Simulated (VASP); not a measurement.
Write the native input for VASP 6.6.1 that does the following.

```
Task                   : single point
Functional             : optB86b-vdW
Potentials or basis    : VASP PAW PBE potentials, release 64 (Cu, N)
Cutoff                 : 400 eV
k mesh                 : 6 × 6 × 1
Occupations            : methfessel-paxton, width 0.1 eV
Spin                   : no spin polarisation
Further INCAR settings : LREAL = Auto; ALGO = Fast; EDIFF = 1e-06; NBANDS = 104; ISYM = 0
```

The structure of Cu16N lies in POSCAR:

```
Cu16N
1.0
    5.1053109602      0.0000000000      0.0000000000
    0.0000000000      5.1053109602      0.0000000000
    0.0000000000      0.0000000000     21.9150000000
Cu N
16 1
Direct
    0.2500000000      0.2500000000      0.1141000000
    0.7500000000      0.2500000000      0.1141000000
    0.2500000000      0.7500000000      0.1141000000
    0.7500000000      0.7500000000      0.1141000000
    0.0000000000      0.0000000000      0.1964000000
    0.5000000000      0.0000000000      0.1964000000
    0.0000000000      0.5000000000      0.1964000000
    0.5000000000      0.5000000000      0.1964000000
    0.2500000000      0.2500000000      0.2767000000
    0.7500000000      0.2500000000      0.2770000000
    0.2500000000      0.7500000000      0.2770000000
    0.7500000000      0.7500000000      0.2797000000
    0.9949000000      0.9949000000      0.3601000000
    0.5051000000      0.9949000000      0.3601000000
    0.9949000000      0.5051000000      0.3601000000
    0.5051000000      0.5051000000      0.3601000000
    0.2500000000      0.2500000000      0.3825000000
```

The cell was built by a generator and needn't be a form met in nature.

These files were run (other wordings do the same):

INCAR

```
SYSTEM = Cu16N
AGGAC = 0.0
ALGO = Fast
EDIFF = 1E-6
ENCUT = 400
GGA = MK
ISIF = 2
ISMEAR = 1
ISYM = 0
KPAR = 4
LASPH = .TRUE.
LCHARG = .FALSE.
LREAL = Auto
LUSE_VDW = .TRUE.
LWAVE = .FALSE.
NBANDS = 104
NELM = 60
PARAM1 = 0.1234
PARAM2 = 1.0
PREC = Accurate
SIGMA = 0.1
```

KPOINTS

```
k-points
0
G
  6 6 1
  0 0 0
```

Potentials or basis: VASP PAW PBE potentials, release 64 (Cu, N).

The run is started by

```sh
$ cat potpaw_PBE.64/Cu/POTCAR potpaw_PBE.64/N/POTCAR > POTCAR
$ mpirun -np 4 vasp_std > vasp.out
```

Results of the run:

| Item | Value |
| --- | --- |
| Largest force | 0.299 eV/Å |
| Band gap on the k mesh | none (metal or under the smearing width) |

Caveat: the PAW data sets were made with another functional, which shifts forces and pressure a little; the run has no spin polarisation.

Wall time 13 min on 4 MPI ranks on Intel(R) Xeon(R) Platinum 8488C (Sapphire Rapids), on a shared host, peak memory 1.6 GiB a rank.
